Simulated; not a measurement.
Calculated 97Mo nuclear quadrupole resonance for Mo3Se4 at a changed volume

Cell: a COD entry, relaxed with PBE at fixed cell and then changed (volume scaled by 1.02, ions relaxed).

Space group R-3:H (No. 148); a = 9.6082, c = 11.2843 Å, γ = 120.00°.

| site | Wyckoff | site symmetry | x | y | z |
| --- | --- | --- | --- | --- | --- |
| Mo | 18f | 1 | 0.8302 | 0.8489 | 0.3954 |
| Se7 | 18f | 1 | 0.9636 | 0.6727 | 0.4178 |
| Se13 | 6c | 3. | 0.0000 | 0.0000 | 0.2159 |

One atom of each set is listed; the run and its k-mesh use a cell of 14 atoms with edges of 6.70, 6.70, 6.70 Å.

Method: Kohn–Sham DFT, PBE, plane waves and PAW, scalar-relativistic, 420 eV cutoff, Γ-centred 6×6×6 k-points, Fermi–Dirac smearing 0.05 eV.

97Mo: I = 5/2, Q = 255.0 mb (year-2017 value). Static lattice, zero field.

(1) At which frequencies do the 97Mo NQR lines lie?

(2) And for Mo-95 (I = 5/2, Q = -22.00 mb) on Mo?

Results:

(1) For I = 5/2 and η = 0 the lines are 3|C_Q|/20 and twice that; η pulls their ratio below 2. At large η the states mix, and weaker lines appear at sums of the main ones; lines under 5 % of the strongest are left out.

```tsv
site	atoms	V_zz (10²¹ V/m²)	C_Q (MHz)	η	line frequencies (MHz)
Mo	6	3.32	20.5	0.71	4.43, 5.68, 10.1
```

(2) C_Q scales with Q to -1.77 MHz, with lines at 0.382, 0.490, 0.872 MHz.

The run finds no gap above 0.1 eV (a metal, or nearly one), so the gradients can move by 10 % or more with the k-mesh. Without spin–orbit coupling (the program notes it for Mo) the gradients can shift by some per cent, and by up to a factor of two, as the program warns.

Run time: the run behind this (14 atoms in its input) took 69 s of wall time on 4 threads of Intel Xeon Platinum 8259CL (Skylake/Cascade Lake), with a peak memory of 2 GiB. Command: `dft run input.yaml --threads 4 --pin off --max-ram 8192MiB --backend cpu --events-out ev --progress --plain --runs-dir out`. The host was shared, so the time is rough. The program was a development build.
